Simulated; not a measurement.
# SrGeO3: the band gap up the ladder of functionals

One table from this session's results is given with a row withheld; the runs are named, their logs left out.

Code: an electronic-structure code. PAW datasets, plane waves. Spin-unpolarised throughout. Whether this structure exists isn't addressed.

### The cell

The cell was relaxed beforehand with r2SCAN.

It is cubic, Pm-3m (No. 221); conventional cell a = 3.803 Å, 11.00 Å³ an atom. Around Sr lie 12 O at 2.69 Å; around Ge lie 6 O at 1.90 Å; around O lie 2 Ge at 1.90 Å and 4 Sr at 2.69 Å.

Structure file:

```cif
data_structure
_symmetry_space_group_name_H-M 'Pm-3m'
_symmetry_Int_Tables_number 221
_cell_length_a 3.8028
_cell_length_b 3.8028
_cell_length_c 3.8028
_cell_angle_alpha 90.000
_cell_angle_beta 90.000
_cell_angle_gamma 90.000
_cell_volume 54.99
loop_
_atom_site_label
_atom_site_type_symbol
_atom_site_symmetry_multiplicity
_atom_site_Wyckoff_symbol
_atom_site_fract_x
_atom_site_fract_y
_atom_site_fract_z
_atom_site_occupancy
Sr1 Sr 1 a 0.00000 0.00000 0.00000 1
Ge1 Ge 1 b 0.50000 0.50000 0.50000 1
O1 O 3 c 0.50000 0.50000 0.00000 1
```

Set-up of the first run:

Input file input.yaml:

```yaml
crystal:
  lattice:
    - [3.8028196022, 0.0, 0.0]
    - [0.0, 3.8028196022, 0.0]
    - [0.0, 0.0, 3.8028196022]
  atoms:
    - { symbol: Sr, position: [0.0, 0.0, 0.0] }
    - { symbol: Ge, position: [0.5, 0.5, 0.5] }
    - { symbol: O, position: [0.5, 0.5, 0.0] }
    - { symbol: O, position: [0.5, 0.0, 0.5] }
    - { symbol: O, position: [0.0, 0.5, 0.5] }
kpoints:
  mp_grid: { grid: [6, 6, 6] }
  band_path:
    path:
      - [[0.0, 0.0, 0.0], [5.712206141819e-51, 0.5, 1.21209081699e-68], [0.5, 0.5, -3.165299280943e-35], [0.0, 0.0, 0.0], [0.5, 0.5, 0.5], [5.712206141819e-51, 0.5, 1.21209081699e-68]]
      - [[0.5, 0.5, 0.5], [0.5, 0.5, -3.165299280943e-35]]
    npoints: 10
hamiltonian:
  xc: pbe
scf:
  occupations: { method: fermi_dirac, width: 0.02 }
  n_extra_bands: 5
output:
  forces: true
  stress: true
  eigenvalues: true
```

Run with:

```sh
$ dft run input.yaml --threads 2 --pin off --max-ram 20275MiB --backend cpu --events-out ev --progress --plain --runs-dir out
```

Among the steps run: Band structure with PBE; r2SCAN at the same geometry; HSE06; Single point with PBE+SOC; PBE0 at the same geometry; Single point with LDA; Single point with DDH-PBE0; LC-ωPBE.

One table of the session follows, with a row left open; its other results are not shown here.

| level | gap (eV) |
| --- | --- |
| PBE | 0.30 |
| r2SCAN | 0.95 |
| HSE06 | ? |
| PBE+SOC | 0.30 |
| PBE0 | 2.73 |
| LDA | 0.15 |
| DDH-PBE0 | 2.27 |
| LC-ωPBE | 7.46 |

**Question.** Estimate the row for HSE06.

The run gave: gap (eV): 2.01. In the column «gap (eV)» it lies between r2SCAN (0.95) and DDH-PBE0 (2.27).

Meshes: PBE 6×6×6, r2SCAN 6×6×6, HSE06 4×4×4, PBE+SOC 6×6×6, PBE0 4×4×4, LDA 6×6×6, DDH-PBE0 4×4×4, LC-ωPBE 4×4×4.

What this shows: LDA gives the least gap, 0.15 eV, and LC-ωPBE the largest, 7.46 eV. PBE reaches 15 % of the HSE06 value, and r2SCAN 47 %. PBE0 lies 0.71 eV above HSE06, which differs from it by screening the long-range exchange.

Limits of these values: Warnings in the runs' records: stress exchange threshold loose, stress scf threshold loose.

Run times: 8 timed runs behind this (inputs of 5 atoms) took 0.93 to 43 s of wall time each (median 21 s), on 2 threads of AMD EPYC 7R13 (Zen 3), plus one NVIDIA H100 GPU for 5 of the runs. Of these: LDA single point, 0.93 s on 2 threads; PBE band structure, 1.5 s on 2 threads; r2SCAN single point, 2 s on 2 threads; LC-wPBE single point, 22 s on one NVIDIA H100 GPU, with 2 threads; PBE0 single point, 40 s on one NVIDIA H100 GPU, with 2 threads; HSE06 single point, 43 s on one NVIDIA H100 GPU, with 2 threads. Each time covers all that its run computed. The hosts were shared, so the times are rough. The program was a development build.
